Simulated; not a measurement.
## Relaxation of Gd₂TeO₂ (La2O2Te-type structure), step by step

Level of theory: DFT, PBE, scalar-relativistic, collinear spin; plane waves to 420 eV with PAW datasets, 10×10×10 k-mesh, Gaussian smearing of 0.05 eV. The datasets are the program's generated set soft_2.

The start was a prototype's sites filled with these elements; the Crystallography Open Database holds the compound in this structure.

```yaml
crystal:
  lattice:
    - [-1.9841232507, 1.9841232507, 6.3087414039]
    - [1.9841232507, -1.9841232507, 6.3087414039]
    - [1.9841232507, 1.9841232507, -6.3087414039]
  atoms:
    - { symbol: Gd, position: [0.342, 0.342, 0.0], spin: 7.0 }
    - { symbol: Gd, position: [0.658, 0.658, 0.0], spin: 7.0 }
    - { symbol: O, position: [0.75, 0.25, 0.5] }
    - { symbol: O, position: [0.25, 0.75, 0.5] }
    - { symbol: Te, position: [0.0, 0.0, 0.0] }
basis:
  ecutwfc: 420
  ecutrho_ratio: 4
kpoints:
  mp_grid: { grid: [10, 10, 10] }
hamiltonian:
  xc: pbe
scf:
  occupations: { method: gaussian, width: 0.05 }
output:
  forces: true
  stress: true
  eigenvalues: true
  populations: true
magnetization:
  spin_polarized: true
relax:
  f_tol: 0.01
  max_steps: 60
  cell: { stress_tol: 0.04 }
```

Launched as:
```sh
dft run input.yaml --threads 4 --pin off --max-ram 8192MiB --backend cpu --events-out ev --progress --plain --runs-dir out
```

Positions (Å) and forces (eV/Å) at the first step:

```xyz
5
Lattice="-1.984 1.984 6.309 1.984 -1.984 6.309 1.984 1.984 -6.309" Properties=species:S:1:pos:R:3:forces:R:3 pbc="T T T"
Gd    0.000    0.000    4.315    0.000    0.000   -0.664
Gd    0.000    0.000    8.302    0.000    0.000    0.664
O     0.000    1.984    3.154    0.000    0.000    0.000
O     1.984    0.000    3.154    0.000    0.000    0.000
Te    0.000    0.000    0.000    0.000    0.000    0.000
```

Task: Where does the relaxation end?

Result: After 5 further evaluations the energy is 5.1 meV/atom lower and the largest force component 0.002 eV/Å; space group I4/mmm.
```xyz
5
Lattice="-1.989 1.989 6.341 1.989 -1.989 6.341 1.989 1.989 -6.341" Properties=species:S:1:pos:R:3 pbc="T T T"
Gd    0.000    0.000    4.296
Gd    0.000    0.000    8.386
O     0.000    1.989    3.170
O     1.989    0.000    3.170
Te    0.000    0.000    0.000
```

The course:

```tsv
step	E − E(end) (meV/atom)	largest force component (eV/Å)	P (GPa)	a (Å)	b (Å)	c (Å)	accepted
1	5.14	0.664	-0.58	6.905	6.905	6.905	yes
2	14.94	1.001	0.58	7.024	7.024	7.024	no
3	0.43	0.003	-0.17	6.934	6.934	6.934	yes
4	0.35	0.003	-0.06	6.938	6.938	6.938	yes
5	0.33	0.002	-0.01	6.937	6.937	6.937	yes
6	0.00	0.002	0.02	6.937	6.937	6.937	yes
```

Late in the path the plane-wave basis is renewed for the changed cell, which shifts energy and pressure at the same geometry (Pulay error), so rows before the renewal hold an offset.

Step 3 in full:

```xyz
5
Lattice="-1.991 1.991 6.337 1.991 -1.991 6.337 1.991 1.991 -6.337" Properties=species:S:1:pos:R:3:forces:R:3 pbc="T T T"
Gd    0.000    0.000    4.291    0.000    0.000    0.003
Gd    0.000    0.000    8.382    0.000    0.000   -0.003
O     0.000    1.991    3.168    0.000    0.000    0.000
O     1.991    0.000    3.168    0.000    0.000    0.000
Te    0.000    0.000    0.000    0.000    0.000    0.000
```

It ran for 2.1 min on 4 threads of AMD EPYC 7R43 64-Core Processor (Zen 3) (shared host), peak memory 0.94 GiB.

No spin–orbit coupling, a notable omission for heavy elements.
